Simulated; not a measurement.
## Lattice dynamics at Γ of Li3ClO (antiperovskite)

Perturbation theory with PBEsol on the PBEsol cell, ground state and force constants on a 6×6×6 mesh. No spin polarisation. The prototype was imposed, so other structures may be more stable.

The symmetry is Pm-3m (No. 221, cubic); a = 3.840 Å in the conventional setting, 11.33 Å³ an atom. Cl has 12 Li at 2.72 Å; O has 6 Li at 1.92 Å; Li has 2 O at 1.92 Å and 4 Cl at 2.72 Å.

Space group Pm-3m (No. 221). a = 3.840 Å, b = 3.840 Å, c = 3.840 Å, α = 90.00°, β = 90.00°, γ = 90.00°
```json
{"atom": "Cl", "site": "1a", "symmetry": "m-3m", "x": "0.0000", "y": "0.0000", "z": "0.0000"}
{"atom": "O", "site": "1b", "symmetry": "m-3m", "x": "0.5000", "y": "0.5000", "z": "0.5000"}
{"atom": "Li", "site": "3c", "symmetry": "4/mm.m", "x": "0.5000", "y": "0.5000", "z": "0.0000"}
```

Optical modes without the longitudinal term:

| ω (cm⁻¹) | degeneracy | IR intensity, summed over the level ((D/Å)²/amu) |
| --- | --- | --- |
| 151 | 3 | 16.50 |
| 224 | 3 | 0.00 |
| 372 | 3 | 26.71 |
| 557 | 3 | 13.66 |

All optical modes at Γ are real, from 151 to 557 cm⁻¹ without the longitudinal term; this says nothing of other wave vectors. With the long-range field the highest mode reaches 650 cm⁻¹. Of the real levels 3 are infrared active, the strongest at 372 cm⁻¹.

The electronic dielectric tensor ε∞ is 3.24 in all directions. With the ions relaxed, ε⁰ is 15.3 in all directions. Born charges, averaged over directions: Cl -1.27, O -2.02, Li +1.10 e.

For comparison, on the r2SCAN cell the mean ε∞ is 2.98 with r2SCAN (ground state on 6×6×6; least gap 5.61 eV), 3.17 with PBE (ground state on 6×6×6; least gap 4.89 eV).

Time and hardware: 8 timed runs behind this took 0.91 to 19 s of wall time each (median 4.3 s), on 4 threads of Intel Xeon Platinum 8259CL (Skylake/Cascade Lake). Among them: PBE band structure (5 atoms), 0.91 s; r2SCAN single point (5 atoms), 1.5 s; PBEsol relaxation (5 atoms), 2.1 s; PBE relaxation (5 atoms), 4.2 s; r2SCAN relaxation (5 atoms), 4.4 s; PBEsol phonon run, 17 s. This isn't a like-for-like benchmark. The hosts were shared, and the program was a development build.
